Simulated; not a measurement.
NbW: the effect of functional

NbW:

```
Nb W
1.0
     0.00000    2.67934    2.67934
     2.67934    0.00000    2.67934
     2.67934    2.67934    0.00000
Nb W
1 1
Direct
  0.00000 0.00000 0.00000
  0.50000 0.50000 0.50000
```

The cell was built by a generator and needn't be a form met in nature.

Alike in all runs:

```yaml
Program: an electronic-structure code
Task: projected density of states
Potentials_or_basis: built-in PAW
k_mesh: 5 × 5 × 5
Occupations: fermi-dirac, width 0.05 eV
Spin: no spin polarisation
```

Question: One run gave: pressure 1.2 GPa. Which functional did it use?
A. r2SCAN0
B. HSE06
C. PBE0
D. r2SCAN
E. revPBE

Answer: E.

```tsv
functional	cutoff	pressure (GPa)
LDA	420 eV (not typed: the program's choice for these potentials)	-10.6
PBEsol	420 eV (not typed: the program's choice for these potentials)	-6.8
RPBE	420 eV (not typed: the program's choice for these potentials)	2.0
revPBE	420 eV (not typed: the program's choice for these potentials)	1.2
BLYP	420 eV (not typed: the program's choice for these potentials)	6.0
r2SCAN	500 eV (not typed: the program's choice for these potentials)	-3.1
HSE06	420 eV (not typed: the program's choice for these potentials)	-5.1
PBE0	420 eV (not typed: the program's choice for these potentials)	-5.0
r2SCAN0	500 eV (not typed: the program's choice for these potentials)	-6.1
```

Caveats: all runs use coarse meshes; the PAW data sets come from PBE, with cores solved anew for the run's functional, which leaves a small shift of forces and pressure; the thresholds are loose for stress (some runs).

Runs at the PBE level aren't shown here.

Cost: 9 timed runs behind this (inputs of 2 atoms) took 1.5 to 39 s of wall time each (median 1.8 s), on 2 threads of Intel Xeon Platinum 8259CL (Skylake/Cascade Lake). Launch command: `dft run input.yaml --threads 2 --pin off --max-ram 5632MiB --backend cpu --events-out ev --progress --plain --runs-dir out`. The hosts were shared with other jobs. The program was a development build.
